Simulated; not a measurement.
Structure search for LuBr5

All numbers below come from an electronic-structure code, DFT PBE, scalar-relativistic, plane waves, PAW. Settings: cutoff 420 eV, Γ-centred meshes spaced at most about 0.3 Å⁻¹, and about 0.25 Å⁻¹ or finer for metals (2π included), Gaussian smearing. No spin polarisation.

Formation energies are uncorrected and refer to the elements' standard structures at the same level. The references include crystalline Br.

Temperature and zero-point effects are left out. The comparison covers the computed candidates alone. Weakly bound directions are ill-defined at this level, which has no dispersion term (P-62m, P3m1, P6/mmm), and this can change margins and order among such cells. The reference form of Br is held partly by dispersion forces, which this level lacks.

Invented guesses were relaxed alike, and ends that match in structure were merged. ΔE counts from the first row. Coordination counts Br atoms around Lu (those within 1.25 times the shortest such distance or 1.15 times the sum of covalent radii; a plus sign parts nearer from farther groups). The ends were matched against large subsets of the Crystallography Open Database and the Materials Project, so a missing match doesn't prove that a structure is unreported.

```
#         reached from  type and space group  atoms  Å³/atom  coordination  ΔE (meV/atom)  gap on mesh (eV)  in databases
1   Mg5In type (P-62m)       P-62m (No. 189)      6     50.1          Lu 6              0              0.00      no match
2          random cell        P3m1 (No. 156)      6     37.5        Lu 1+9            346              0.00      no match
3  PrNi5 type (P6/mmm)      P6/mmm (No. 191)      6     33.2          Lu 6            554              0.00      no match
```

The lowest: Space group P-62m (No. 189), hexagonal, a = 10.160 Å, c = 3.360 Å. Lu is surrounded by 6 Br at 2.73 Å and 2 Lu at 3.36 Å; around Br on a site of symmetry m2m lie 2 Lu at 2.73 Å; Br on a site of symmetry -6 is surrounded by 2 Br at 3.36 Å (long contacts). Its energy over the elements is −0.86 eV/atom. It lies below the elements, which doesn't yet make it stable against other compounds or structures. An observed structure of this formula, if there is one, may be missing.

```xyz
6
Lattice="10.1603 0.0000 0.0000 -5.0802 8.7991 0.0000 0.0000 0.0000 3.3603" Properties=species:S:1:pos:R:3 pbc="T T T"
Lu    0.0000    0.0000    1.6801
Br   -4.0044    6.9359    0.0000
Br    0.0000    5.8661    1.6801
Br    8.0089    0.0000    0.0000
Br    5.0802    2.9330    1.6801
Br    1.0757    1.8632    0.0000
```

The second: Space group P3m1 (No. 156), trigonal, a = 5.772 Å, c = 7.808 Å. Lu is surrounded by 1 Br at 2.50 Å and 9 Br at 3.47–3.51 Å; Br on a site of symmetry 3m is surrounded by 6 Br at 3.45–3.61 Å and 3 Lu at 3.51 Å; around Br on a site of symmetry m lie 4 Br at 2.87–2.90 Å, 1 Br at 3.45 Å and 2 Lu at 3.47 Å; around Br on a second site of symmetry 3m lie 1 Lu at 2.50 Å and 3 Br at 3.61 Å. Counting Br atoms around Lu, the first has Lu 6 and the second has Lu 1+9. Cells relaxed within their symmetry can be saddle points.

```cif
data_structure
_symmetry_space_group_name_H-M 'P3m1'
_symmetry_Int_Tables_number 156
_cell_length_a 5.7719
_cell_length_b 5.7719
_cell_length_c 7.8078
_cell_angle_alpha 90.000
_cell_angle_beta 90.000
_cell_angle_gamma 120.000
_cell_volume 225.27
loop_
_atom_site_label
_atom_site_type_symbol
_atom_site_symmetry_multiplicity
_atom_site_Wyckoff_symbol
_atom_site_fract_x
_atom_site_fract_y
_atom_site_fract_z
_atom_site_occupancy
Lu1 Lu 1 a 0.00000 0.00000 0.39391 1
Br1 Br 1 c 0.66667 0.33333 0.53469 1
Br2 Br 3 d 0.49899 0.50101 0.14803 1
Br3 Br 1 a 0.00000 0.00000 0.71388 1
```

Some structure types and database cells were kept out of the candidates from the start, so a known form may be missing.
